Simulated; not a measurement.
All numbers below come from DFT PBE, scalar-relativistic, plane waves, PAW. Several structures of ZnGa2O2 were relaxed, and the powder pattern of one of them was computed from 10° to 70° in 2θ (λ = 1.5406 Å; lines under 1 % are left out).

Cu Kα1 powder pattern (kinematic, no thermal factors).
```csv
2θ (°),relative intensity
18.60,1
23.56,34
30.19,100
31.94,77
35.69,69
37.71,15
42.37,65
44.95,4
47.01,28
48.20,24
49.04,2
54.40,2
57.64,13
58.00,4
60.08,30
61.46,10
62.77,6
63.48,36
66.09,32
68.38,8
69.62,9
```

Question: Which structure gives it?
A.

Space group P4/mmm (No. 123). a = 3.639 Å, b = 3.639 Å, c = 4.945 Å, α = 90.00°, β = 90.00°, γ = 90.00°
| atom | site | symmetry | x | y | z |
| --- | --- | --- | --- | --- | --- |
| Zn | 1a | 4/mmm | 0.0000 | 0.0000 | 0.0000 |
| Ga | 2h | 4mm | 0.5000 | 0.5000 | 0.7418 |
| O | 2e | mmm. | 0.5000 | 0.0000 | 0.5000 |

B.

Space group P6/mmm (No. 191). a = 4.283 Å, b = 4.283 Å, c = 6.235 Å, α = 90.00°, β = 90.00°, γ = 120.00°
```
atom  site  symmetry       x       y       z
  Zn    1a     6/mmm  0.0000  0.0000  0.0000
  Ga    2d      -6m2  0.3333  0.6667  0.5000
   O    2e       6mm  0.0000  0.0000  0.7162
```

C.

Space group I4/mcm (No. 140). a = 6.741 Å, b = 6.741 Å, c = 7.545 Å, α = 90.00°, β = 90.00°, γ = 90.00°
```json
{"atom": "Zn", "site": "4a", "symmetry": "422", "x": "0.0000", "y": "0.0000", "z": "0.2500"}
{"atom": "Ga", "site": "8h", "symmetry": "m.2m", "x": "0.8417", "y": "0.3417", "z": "0.5000"}
{"atom": "O", "site": "8h", "symmetry": "m.2m", "x": "0.3640", "y": "0.8640", "z": "0.5000"}
```

D.

Space group I4_1/amd:1 (No. 141). a = 5.410 Å, b = 5.410 Å, c = 18.364 Å, α = 90.00°, β = 90.00°, γ = 90.00°
```csv
atom,site,symmetry,x,y,z
Zn,4a,-4m2,0.0000,0.0000,0.0000
Ga,8c,.2/m.,0.0000,0.2500,0.1250
O,8e,2mm.,0.5000,0.5000,0.3042
```

Answer: C. Its strongest line, at 2θ = 30.19°, has d = λ/(2 sin θ) = 2.958 Å and is the (1 1 2) reflection of the conventional I4/mcm cell with a = 6.741 Å, c = 7.545 Å. The others have their strongest lines at 44.3° (A); 28.0° (B); 17.1° (D).

The cells needn't be stable.
